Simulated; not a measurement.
# A series in volume scale on ReSe2

Results calculated with an electronic-structure code, not measured. Periodic Kohn-Sham DFT of a crystal at fixed atoms, scaled to volume_scale times the given cell; pressure positive in compression, energy less spherical unpolarised free atoms, largest_vzz the field gradient of largest size among the nuclei.

The cell before it is scaled or strained (space group Fm-3m, No. 225):
```
ReSe2
1.0
      0.0000     3.0429     3.0429
      3.0429     0.0000     3.0429
      3.0429     3.0429     0.0000
Re Se
1 2
Direct
  0.00000 0.00000 0.00000
  0.25000 0.25000 0.25000
  0.75000 0.75000 0.75000
```

Settings of every row: method frozen-core PAW; functional PBE; relativity scalar; k mesh 10x10x10; filling fermi-dirac; smearing width 0.03 eV; wave cutoff 420 eV; paw set soft_2.

Atom start moment: 0 on all atoms.

Limits: no spin-orbit coupling on heavy atoms; the cell comes from a prototype or a list of computed structures and needn't be the stable phase.

| row | volume scale | V (Å³/atom) | pressure (GPa) |
| --- | --- | --- | --- |
| 1 | 0.9405 | 17.666 | 10.147 |
| 2 | 0.97 | 18.22 | 4.724 |
| 3 | 1 | 18.783 | ? |
| 4 | 1.03 | 19.347 | -3.921 |
| 5 | 1.06 | 19.91 | -7.239 |

Question: what pressure should row 3 give?

Worked fit of pressure. Take u = (V_r/V)^(2/3) − 1 with V_r = 18.784 Å³ an atom, which is twice the finite (Eulerian) strain; such expansions in the strain, on which the Birch-Murnaghan equation of state is built, carry the rest volume and the bulk modulus. The shown rows have u = 0.04176, 0.02053, -0.0195, -0.03807. Least squares give pressure = 0.0336 + 215.399 × u + 640.76 × u² GPa; a straight line predicts inner rows, each left out in turn, worse (root mean square 0.59 against 0.0048 GPa). The rows lie off it by 0.001, -0.002, 0.002, -0.001. The pressure vanishes at u = -0.0002, or V = 18.79 Å³ an atom, and there the bulk modulus at fixed shape and fractions is B = −V dP/dV = (2/3)(1 + u) dP/du = 143 GPa. The withheld row has u = 4e-05, so the fit gives 0.0336 + 215.399 × (4e-05) + 640.76 × (4e-05)² = 0.042 GPa.

The calculation gave 0.032 GPa. The fit lies 0.010 GPa (31 % of the value, 0.058 % of the column's range) above it; its largest miss of a shown row is 0.002 GPa.

Cost: 5 timed runs behind this (inputs of 3 atoms) took 13 to 21 s of wall time each (median 13 s), on one thread of Intel Xeon Platinum 8559C (Emerald Rapids) or Intel Xeon at 2.5 GHz (Skylake/Cascade Lake). Launch command of the longest: `dft run input.yaml --threads 1 --pin off --max-ram 3072MiB --backend cpu --events-out ev --progress --plain --runs-dir out`. The hosts were shared with other jobs. The program was a development build.
